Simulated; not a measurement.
Theory: DFT PBE, scalar-relativistic, plane waves, PAW. All cells share a 420 eV cutoff and Γ-centred k meshes spaced at most about 0.3 Å⁻¹ (about 0.25 or finer for metals, 2π included). No spin polarisation in the final relaxations.

Temperature and zero-point effects are left out. All come from trial cells, and lower structures may exist.

Question: Which of these relaxed structures of BaBr is the lowest in energy?
A.

```xyz
2
Lattice="0.0000 3.7663 3.7663 3.7663 0.0000 3.7663 3.7663 3.7663 0.0000" Properties=species:S:1:pos:R:3 pbc="T T T"
Ba    5.6495    5.6495    5.6495
Br    0.0000    0.0000    0.0000
```

B.

```xyz
4
Lattice="4.2462 0.0000 0.0000 -2.1231 3.6773 0.0000 0.0000 0.0000 9.5115" Properties=species:S:1:pos:R:3 pbc="T T T"
Ba    0.0000    0.0000    4.7558
Ba    0.0000    0.0000    0.0000
Br    0.0000    2.4516    2.3779
Br    2.1231    1.2258    7.1336
```

C.

```xyz
2
Lattice="4.4337 0.0000 0.0000 0.0000 4.5479 0.0000 0.0000 0.0000 4.8326" Properties=species:S:1:pos:R:3 pbc="T T T"
Ba    0.0000    0.0000    2.4163
Br    2.2168    0.0000    0.0000
```

D.

```xyz
2
Lattice="4.2956 0.0000 0.0000 -2.1478 3.7201 0.0000 0.0000 0.0000 4.7805" Properties=species:S:1:pos:R:3 pbc="T T T"
Ba    2.1478    1.2400    2.3902
Br    0.0000    0.0000    0.0000
```

Answer: B. It has space group P6_3/mmc (No. 194); the next, D, with the tungsten carbide type, space group P-6m2 (No. 187), lies 16 meV/atom higher. Counting Br atoms around Ba (those within 1.25 times the shortest such distance or 1.15 times the sum of covalent radii, 1.27 where that leaves under three), the lowest and the next both have Ba 6.

In P-6m2, Pmmm, F-43m an odd number of electrons in the primitive cell allows no gap without spin; a larger cell or a magnetic state could open one. A magnetic state wasn't ruled out in cells without spin, among them P6_3/mmc, P-6m2, Pmmm, F-43m. Cells relaxed within their symmetry can be saddle points. Some candidate types were left out of the draw beforehand, so a known form may be missing.

Time and hardware: 4 of the runs behind this (PBE cell relaxation; inputs of 2 to 4 atoms) took 46 s to 4.4 min of wall time each, on one thread of Intel Xeon Platinum 8259CL (Skylake/Cascade Lake). Launch command: `dft run input.yaml --threads 1 --pin off --max-ram 2560MiB --backend cpu --events-out ev --progress --plain --runs-dir out`. The hosts were shared, so the times are rough. The program was a development build.
